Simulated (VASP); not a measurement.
# Pt₁₂CO: harmonic vibrations of an adsorbate, by atoms left free

Pt₁₂CO, slab, 14 atoms in the cell. PBE, harmonic vibrations; PAW potentials Pt, C, O (PBE set).

| Atoms left free | Zero-point energy (eV) | Vibrational entropy at 298 K (meV/K) | Displaced cells | Ionic steps, all stages | Electronic steps, all stages | Time (s) |
|---|---|---|---|---|---|---|
| the adsorbate | 0.184 | 0.435 | 12 | 54 | 730 | 1311 |
| the adsorbate and the three nearest surface atoms | 0.238 | 1.898 | 30 | 72 | 989 | 2141 |
| the adsorbate and four metal atoms around it | 0.254 | 2.479 | 36 | 78 | 1061 | 2194 |

Limits: the slab is thin and the surface cell small, so the value carries both errors; the zero-point energy and the entropy count all atoms left free, so they grow with their number.

## Input of the first row

INCAR.step1:
```
SYSTEM = Pt12CO
PREC = Accurate ; ENCUT = 400
EDIFF = 1E-7 ; ISMEAR = 1
SIGMA = 0.1 ; LREAL = .False.
LASPH = .True. ; NELM = 100
ALGO = Normal ; LWAVE = .False.
LCHARG = .False. ; KPAR = 2
IBRION = 2 ; NSW = 100
ISIF = 2 ; EDIFFG = -0.01
POTIM = 0.5
```

INCAR.step2, as INCAR.step1 but for:
```
- IBRION = 2
- NSW = 100
- ISIF = 2
- EDIFFG = -0.01
- POTIM = 0.5
+ IBRION = 5
+ NFREE = 2
+ POTIM = 0.015
+ NSW = 1
```

KPOINTS:
```
k-points
0
Gamma
  4 4 1
```

POSCAR.step1:
```
Pt12CO
1.0
    5.5213312316      0.0000000000      0.0000000000
    2.7606656158      4.7816131092      0.0000000000
    0.0000000000      0.0000000000     21.1321340000
Pt C O
12 1 1
Selective dynamics
Direct
    0.0000000000      0.0000000000      0.2839277851  F F F
    0.5000000000      0.0000000000      0.2839277851  F F F
    0.0000000000      0.5000000000      0.2839277851  F F F
    0.5000000000      0.5000000000      0.2839277851  F F F
   -0.1666666667      0.3333333333      0.3973127844  T T T
    0.3333333333      0.3333333333      0.3973127844  T T T
   -0.1666666667      0.8333333333      0.3973127844  T T T
    0.3333333333      0.8333333333      0.3973127844  T T T
    0.0000000000      0.0000000000      0.5106977838  T T T
    0.5000000000      0.0000000000      0.5106977838  T T T
    0.0000000000      0.5000000000      0.5106977838  T T T
    0.5000000000      0.5000000000      0.5106977838  T T T
    0.1666666667      0.1666666667      0.5768456986  T T T
    0.1666666667      0.1666666667      0.6322116167  T T T
```

POSCAR.step2:
```
Pt12CO
1.0
    5.5213312316      0.0000000000      0.0000000000
    2.7606656158      4.7816131092      0.0000000000
    0.0000000000      0.0000000000     21.1321340000
Pt C O
12 1 1
Selective dynamics
Direct
    0.0000000000      0.0000000000      0.2839277851  F F F
    0.5000000000      0.0000000000      0.2839277851  F F F
    0.0000000000      0.5000000000      0.2839277851  F F F
    0.5000000000      0.5000000000      0.2839277851  F F F
    0.8348951529      0.3325524235      0.3950600548  F F F
    0.3325524235      0.3325524235      0.3950600548  F F F
    0.8333333333      0.8333333333      0.4006525882  F F F
    0.3325524235      0.8348951529      0.3950600548  F F F
    0.9986117548      0.9986117548      0.5132891307  F F F
    0.5027764905      0.9986117548      0.5132891307  F F F
    0.9986117548      0.5027764905      0.5132891307  F F F
    0.5000000000      0.5000000000      0.5023010831  F F F
    0.1666666667      0.1666666667      0.5783332755  T T T
    0.1666666667      0.1666666667      0.6347199380  T T T
```

Commands (each step's output is kept before the next begins):
```
cat potpaw_PBE.64/Pt/POTCAR potpaw_PBE.64/C/POTCAR potpaw_PBE.64/O/POTCAR > POTCAR
cp INCAR.step1 INCAR
cp POSCAR.step1 POSCAR
mpirun -np 8 vasp_std > vasp.out
# POSCAR: the relaxed cell, only the named atoms free
cp INCAR.step2 INCAR
cp POSCAR.step2 POSCAR
mpirun -np 8 vasp_std > vasp.out
```

VASP 6.6.1 took 1311 s on 8 cores (Intel Xeon 6975P-C (Granite Rapids)), a shared host.
